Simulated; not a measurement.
This run works on a generated trial structure, not on a known crystal.

Input and command of a plane-wave DFT calculation:

```yaml
crystal:
  lattice:
    - [-1.3156970614, 2.1013730392, 6.3174224374]
    - [1.3156970614, -2.1013730392, 6.3174224374]
    - [1.3156970614, 2.1013730392, -6.3174224374]
  atoms:
    - { symbol: Li, position: [0.7027820887, 0.2027820887, 0.5] }
    - { symbol: Li, position: [0.2972179113, 0.7972179113, 0.5] }
    - { symbol: Rh, position: [0.5, 0.5, 0.0], spin: 1.0 }
    - { symbol: Rh, position: [0.0979390797, 0.0979390797, 0.0], spin: 1.0 }
    - { symbol: Rh, position: [0.9020609203, 0.9020609203, 0.0], spin: 1.0 }
basis:
  ecutwfc: 420
kpoints:
  mp_grid: { grid: [8, 8, 8] }
hamiltonian:
  xc: pbe
scf:
  occupations: { method: gaussian, width: 0.1 }
  lower_state_search: "off"
output:
  forces: true
  stress: true
  eigenvalues: true
  populations: true
magnetization:
  spin_polarized: true
```

```bash
dft run input.yaml --threads 1 --pin off --max-ram 2560MiB --backend cpu --events-out ev --progress --plain --runs-dir out
```

Processor: Arm Neoverse V1, 1 thread, on a host shared with other jobs.

**Question.** How long does it run, and how much memory does it take?

**Answer.** About 68 s, peak memory 0.55 GiB. It solves 36 bands at 95 k points (after reduction by symmetry) with about 1375 plane waves, in 23 SCF iterations.
